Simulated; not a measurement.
Single run: BaBrCl

Input:

```yaml
crystal:
  lattice:
    - [4.713205, -0.030685, 0.120516]
    - [-0.030685, 4.785488, 0.04295]
    - [0.198926, 0.070894, 7.970009]
  atoms:
    - { symbol: Ba, position: [0.249439, 0.275286, 0.194805] }
    - { symbol: Ba, position: [0.741302, 0.76729, 0.803074] }
    - { symbol: Br, position: [0.255784, 0.269029, 0.656805] }
    - { symbol: Br, position: [0.750977, 0.735675, 0.353683] }
    - { symbol: Cl, position: [0.744738, 0.251732, 0.001174] }
    - { symbol: Cl, position: [0.223401, 0.755172, 0.990702] }
kpoints:
  mp_grid: { grid: [4, 4, 3], shift: [0.0, 0.5, 0.5] }
magnetization:
  spin_polarized: true
scf:
  occupations: { method: methfessel_paxton, width: 0.01 }
hamiltonian:
  pseudopotentials: { kind: paw }
  xc: pbe
  dispersion: d3bjatm
basis:
  ecutwfc: 420
  ecutrho_ratio: 8
total_charge: -1.0
output:
  forces: true
  stress: true
  eigenvalues: true
  write_density: true
  write_potential: true
  elf: true
  volumetric_format: npy
```

Run with:

```bash
dft run input.yaml --threads 1 --pin off --max-ram 2560MiB --backend cpu --events-out ev --progress --plain --runs-dir out
```

Origin of the cell: a cell with some sites substituted, so it need not be a known compound.

Output (shortened):

```
Pseudopotentials: kind: paw
Pseudopotential: Ba, paw, valence charge 10, recommended cutoff 420 eV (normal), Ba.paw
Pseudopotential: Br, paw, valence charge 7, recommended cutoff 420 eV (normal), Br.paw
Pseudopotential: Cl, paw, valence charge 7, recommended cutoff 420 eV (normal), Cl.paw
Functional definition: PBE
  exchange = pbe_x(kappa = kappa, mu = beta*pi^2/3)
  correlation = pbe_c(beta = beta)
Crystal: 6 atoms, lattice volume = 179.626 Å³
Basis set: ecut = 420 eV, 3499 PW (Γ), exchange–correlation on 90×96×160 points (8 copies of the dense FFT grid, shifted against one another)
Bands: 31, of which v1, the nominal top of the filled ones, is band 25 counted from 1 (24 counted from 0)
Symmetry: 1 space group operations
Space group: P1 (ITA 1), of the structure as read, at distance tolerance 5.6e-5 Å
[… 7 lines left out …]
Initial density: superposition of atomic densities (chi_scale 0.1, normalization cell, long waves kept (reshape's long-wave potential 0.02 eV rms))
Functional: x = pbe(κ = 0.804, μ = 0.219515), c = pbe(β = 0.066725)
SCF iter   1: F=—  HF=-19632.386444 eV  Δρ=2.28e-2  dr2=8.82e0  dr2_m=0.00e0  M=0.000 μB ∫|m|=0.000 μB
SCF iter   2: F=—  HF=-19630.404900 eV  S|Δr|=    0.00e0  Δρ=1.27e-2  dr2=3.03e0  dr2_m=0.00e0  M=0.000 μB ∫|m|=0.000 μB  defer=43
SCF iter   3: F=—  HF=-19629.266737 eV  S|Δr|=    1.18e1  Δρ=5.68e-3  dr2=1.91e-1  dr2_m=1.89e-2  M=1.000 μB ∫|m|=1.000 μB  defer=43
SCF iter   4: F=—  HF=-19629.348237 eV  Δρ=3.81e-3  dr2=1.81e-1  dr2_m=9.57e-4  M=0.833 μB ∫|m|=0.842 μB  defer=55
SCF iter   5: F=—  HF=-19629.317413 eV  S|Δr|=    0.00e0  Δρ=2.58e-3  dr2=9.47e-2  dr2_m=2.90e-4  M=0.833 μB ∫|m|=0.843 μB  defer=84
SCF iter   6: F=—  HF=-19629.290558 eV  S|Δr|=    0.00e0  Δρ=5.23e-4  dr2=3.71e-3  dr2_m=2.89e-5  M=0.833 μB ∫|m|=0.845 μB  defer=88
SCF iter   7: F=—  HF=-19629.291180 eV  S|Δr|=    0.00e0  Δρ=1.58e-4  dr2=4.58e-4  dr2_m=1.05e-6  M=0.833 μB ∫|m|=0.845 μB  defer=88
SCF iter   8: F=—  HF=-19629.291339 eV  S|Δr|=    0.00e0  Δρ=6.00e-5  dr2=5.49e-5  dr2_m=1.51e-6  M=0.833 μB ∫|m|=0.844 μB  defer=88
SCF iter   9: F=—  HF=-19629.291496 eV  S|Δr|=    0.00e0  Δρ=2.75e-5  dr2=2.15e-5  dr2_m=1.38e-7  M=0.833 μB ∫|m|=0.844 μB  defer=88
SCF iter  10: F=—  HF=-19629.291496 eV  S|Δr|=    0.00e0  Δρ=1.13e-5  dr2=3.45e-6  dr2_m=9.02e-8  M=0.833 μB ∫|m|=0.844 μB  defer=88
SCF iter  11: F=—  HF=-19629.291496 eV  S|Δr|=    0.00e0  Δρ=8.00e-6  dr2=1.05e-6  dr2_m=2.68e-8  M=0.833 μB ∫|m|=0.844 μB  defer=88
SCF iter  12: F=—  HF=-19629.291496 eV  S|Δr|=    0.00e0  Δρ=1.99e-6  dr2=7.85e-8  dr2_m=1.45e-9  M=0.833 μB ∫|m|=0.844 μB
SCF iter  13: F=—  HF=-19629.291496 eV  S|Δr|=    0.00e0  Δρ=1.14e-6  dr2=1.47e-8  dr2_m=5.98e-10  M=0.833 μB ∫|m|=0.844 μB
SCF iter  14: F=-19629.291496 eV  HF=-19629.291496 eV  S|Δr|=    0.00e0  Δρ=2.53e-7  dr2=1.03e-9  dr2_m=1.23e-11  M=0.833 μB ∫|m|=0.844 μB
SCF 1 converged in 14 iterations: F = -19629.291496 eV  dr2 = 1.03e-9
this state was not tested for a lower state beside it, because cold or Methfessel-Paxton smearing, or corrected tetrahedra, fill the levels in a way that the test cannot read (fill_not_monotonic; see scf.lower_state_search)
SCF converged after 14 iterations
Magnetization: 0.8334 μB (24.9167 up, 24.0833 down)
Absolute magnetization: 0.8465 μB (∫|ρ↑−ρ↓|, with the PAW one-centre terms)
Spin contamination: 0.0009 ħ² per cell (⟨S²⟩ above its minimum at these occupations)
Per-site moments (μB) at R_I (Å): [(0.078315, 1.129571), (0.080523, 1.148428), (0.019118, 1.457096), (0.018364, 1.423716), (0.022905, 1.129571), (0.024848, 1.148428)]
Free energy (F): -19629.291496 eV
Harris-Foulkes:  -19629.291496 eV  (|F-HF|=1.46e-10)
Internal energy: -19629.291500 eV  (E = F + TS)
E sigma→0 (E₀):  -19629.291497 eV
Entropy (-TS):   0.000003 eV (0.001 meV/atom)
Fermi energy:    9.859554 eV
--- Per-component energies (eV) ---
  E_band       = -135.737374
  E_kinetic    = 952.858874
  E_local      = -1697.065352  (includes V_loc(G=0)·N_el)
  E_nonlocal   = 315.113832
  E_hartree    = 562.964737
  E_xc         = -1094.957259
  E_vxc        = -743.013216  (∫ρ·V_xc dr)
  E_paw        = -16264.806715  (= ΣΔE_a)
  E_vpaw       = -89.560892  (= ΣTr[D̂ρ^β])
  E_aug_tail   = 0.000006  (compensation charges beyond the density's cutoff)
  E_ewald      = -2401.864401
  E_disp       = -1.535222  (pairwise vdW)
  E_smearing   = 0.000003  (= −TS)
  E_deformation_potential = -13.328774  (in the stress; not in F)
  Σ components = -19629.291496   (vs F -19629.291496, Δ=0.00e0)
--- Forces (eV/Å), atoms counted from 1 ---
  atom   1  Ba    -0.543531    -0.493428     2.556124
  atom   2  Ba    -0.029214    -0.210416    -2.620594
  atom   3  Br    -0.017325    -0.081970    -0.301607
  atom   4  Br    -0.053300     0.138989     0.128473
  atom   5  Cl     0.539507     0.154435    -0.175581
  atom   6  Cl     0.103864     0.492389     0.413179
  max |Σ_I F_I| component: 6.10e-6 eV/Å
--- Stress (GPa, compression-positive) ---
        5.109696      -0.262320      -0.814121
       -0.262320       2.618005      -0.397170
       -0.814121      -0.397170       3.589705
  P = ⅓ Tr σ = 3.7725 GPa (37.725 kbar)
```

Caveats: charged cell with a uniform background, whose pressure depends on convention; one start, so the magnetic state may not be the lowest; spin is on but no moment was typed; the k mesh is coarse if the cell is a metal.

Time: 48 s of wall time on 1 CPU thread(s) of a shared host, from the program's own first density.
